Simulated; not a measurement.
Input

```yaml
crystal:
  lattice:
    - [5.1057666347, 0.0, 0.0]
    - [-2.5528833174, 4.4217236115, 0.0]
    - [0.0, 0.0, 3.0958698107]
  atoms:
    - { symbol: Mg, position: [0.0, 0.0, 0.0] }
    - { symbol: Mg, position: [0.3333333333, 0.6666666667, 0.5] }
    - { symbol: Mg, position: [0.6666666667, 0.3333333333, 0.5] }
hamiltonian:
  xc: pbe
  pseudopotentials:
    kind: paw
    paw:
      Mg: "pseudopotentials/Mg.paw"
basis:
  ecutwfc: 420
  fft_grid_basis: typed
kpoints:
  mp_grid: { grid: [10, 10, 13], shift: [0, 0, 0] }
magnetization:
  spin_polarized: false
scf:
  occupations: { method: fermi_dirac, width: 0.1 }
```

and its output:

```
Engine: dft, x86_64-unknown-linux-gnu
Pseudopotentials: kind: paw
Pseudopotential: Mg, paw, valence charge 10, recommended cutoff 420 eV (normal) 
Functional definition: PBE
  parameter kappa = 0.804
  parameter beta = 0.06672455060314922
  exchange = pbe_x(kappa = kappa, mu = beta*pi^2/3)
  correlation = pbe_c(beta = beta)
Crystal: 3 atoms, lattice volume = 69.893 Å³
Basis set: ecut = 420 eV, 1373 PW (Γ)
Bands: 19, of which v1, the nominal top of the filled ones, is band 15 counted from 1 (14 counted from 0)
Symmetry: 24 space group operations
Space group: P6/mmm (ITA 191), of the structure as read, at distance tolerance 4.1e-5 Å
k-points: 98 of 1300
Non-local potential: Mg, projectors of the file, l = 0: 3, l = 1: 2, l = 2: 1
PAW form: soft (Blöchl's): semilocal exchange-correlation on the pseudo side does not see the compensation charge
PAW one-centre angular grid: Mg, 110 points (default); XC on 64 Gauss nodes
Initial density: superposition of atomic densities (neutral atoms: chi_scale 0, normalization atom), corrected by the library's trained network
Initial wavefunctions: pseudopotential atomic-orbital guess
Functional: x = pbe(κ = 0.804, μ = 0.2195149727645171), c = pbe(β = 0.06672455060314922)
SCF iter   1: F=—  HF=-5771.258847 eV  |F-HF|=—  |Δ(HF+E_count)|=         —  Δρ=8.43e-4  dr2=7.65e-4  ethr=1.77e-3  ⟨swp⟩=5.1  Hψ=7990  notcnv=0
SCF iter   2: F=—  HF=-5771.257937 eV  |F-HF|=—  |Δ(HF+E_count)|=   9.09e-4  Δρ=5.80e-4  dr2=3.41e-4  ethr=2.55e-6  ⟨swp⟩=2.0  Hψ=3576  notcnv=0
SCF iter   3: F=—  HF=-5771.257937 eV  |F-HF|=—  |Δ(HF+E_count)|=   6.10e-7  Δρ=2.82e-4  dr2=3.18e-5  ethr=1.14e-6  ⟨swp⟩=2.9  Hψ=3400  notcnv=0
SCF iter   4: F=—  HF=-5771.257919 eV  |F-HF|=—  |Δ(HF+E_count)|=   1.81e-5  Δρ=1.19e-4  dr2=6.04e-6  ethr=1.06e-7  ⟨swp⟩=2.6  Hψ=3573  notcnv=0
SCF iter   5: F=—  HF=-5771.257914 eV  |F-HF|=—  |Δ(HF+E_count)|=   4.36e-6  Δρ=5.36e-5  dr2=7.73e-7  ethr=2.01e-8  ⟨swp⟩=2.1  Hψ=3050  notcnv=0
SCF iter   6: F=-5771.257913 eV  HF=-5771.257914 eV  |F-HF|=1.13e-7  |Δ(HF+E_count)|=   7.80e-7  Δρ=1.45e-5  dr2=6.67e-8  ethr=3.33e-10  ⟨swp⟩=1.0  Hψ=5589  notcnv=0
SCF 1 converged in 6 iterations: F = -5771.257913 eV  dr2 = 6.67e-8
SCF converged after 6 iterations
Free energy (F): -5771.257913 eV
Harris-Foulkes:  -5771.257914 eV  (|F-HF|=1.13e-7)
Internal energy: -5771.213683 eV  (E = F + TS)
E sigma→0 (E₀):  -5771.235798 eV
Entropy (-TS):   -0.044230 eV (-14.743 meV/atom)
Fermi energy:    5.566718 eV
--- Per-component energies (eV) ---
  E_band       = -1076.974575
  E_kinetic    = 224.274164
  E_local      = -4884.652941  (includes V_loc(G=0)·N_el)
  E_nonlocal   = 287.253722
  E_hartree    = 1745.521747
  E_xc         = -85.064564
  E_vxc        = -109.729588  (∫ρ·V_xc dr)
  E_paw        = -877.745238  (= ΣΔE_a)
  E_vpaw       = -85.178716  (= ΣTr[D̂ρ^β])
  E_aug_tail   = -0.000008  (compensation charges beyond the density's cutoff)
  E_ewald      = -2180.800566
  E_smearing   = -0.044230  (= −TS)
  E_closure    = 0.000000  (closes the sum)
  Σ components = -5771.257913   (vs F -5771.257913, Δ=0.00e0)
```

Cost: the run behind this (3 atoms in its input) took 6.2 s of wall time on one thread (processor not recorded). The program was a development build.
